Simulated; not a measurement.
The calculation used an electronic-structure code, DFT PBE, scalar-relativistic, plane waves, PAW. Each cell gets a short relaxation within its symmetry: 420 eV, a coarse mesh through Γ, smearing of 0.2 eV, at most 16 steps to 0.08 eV/Å and 0.8 GPa. No spin polarisation. Energies are free energies per atom, good to about 0.1 eV/atom between metallic cells, end volumes are rough, and groups of ends are read at 0.1 Å.

Two unrelaxed guesses for Ta4H3:

A.

```
Ta H
1.0
     5.23595    0.00000    0.00000
     0.00000    5.23595    0.00000
     0.00000    0.00000    3.15252
Ta H
4 3
Direct
  0.79195 0.79195 0.50000
  0.20805 0.20805 0.50000
  0.79195 0.20805 0.50000
  0.20805 0.79195 0.50000
  0.00000 0.50000 0.09168
  0.50000 0.00000 0.90832
  0.50000 0.50000 0.00000
```

B.

```
Ta H
1.0
     4.18111    0.00000    0.00000
     0.00000    4.18111    0.00000
     0.00000    0.00000    4.18111
Ta H
4 3
Direct
  0.50000 0.50000 0.50000
  0.50000 0.00000 0.00000
  0.00000 0.50000 0.00000
  0.00000 0.00000 0.50000
  0.50000 0.50000 0.00000
  0.00000 0.50000 0.50000
  0.50000 0.00000 0.50000
```

Question: Which is lower as given, and which after relaxing?

Answer: As given, B is lower by 1.95 eV/atom. Relaxed, B is lower by 0.50 eV/atom, so the order holds. A goes from P-4m2 at 12.3 Å³/atom to P-4m2 at 12.7 Å³/atom and gains 1.50 eV/atom. B goes from Pm-3m at 10.4 Å³/atom to Pm-3m at 11.3 Å³/atom and gains 0.05 eV/atom. The closest pair in A goes from Ta–Ta at 2.18 Å to Ta–H at 1.98 Å. The closest pair in B goes from Ta–H at 2.09 Å to Ta–H at 2.15 Å. At the end: counting H atoms around Ta (those within 1.25 times the shortest such distance or 1.15 times the sum of covalent radii; a plus sign parts nearer from farther groups; a slash parts the counts of unlike sites), A has Ta 2+2 and B has Ta 4/6. The lowest end among all the guesses of this search lies 0.16 eV/atom under the better of the two.

Spin–orbit coupling, which can matter for Ta, is left out. With hydrogen, zero-point motion can shift such differences by 10 meV/atom or more.

Time and hardware: of two of the runs behind this (PBE cell relaxation; inputs of 7 atoms), the shorter took 7.1 s of wall time and the longer 24 s, on one thread of Intel Xeon Platinum 8488C (Sapphire Rapids). Launch command: `dft run input.yaml --threads 1 --pin off --max-ram 2560MiB --backend cpu --events-out ev --progress --plain --runs-dir out`. The hosts were shared, and the program was a development build.
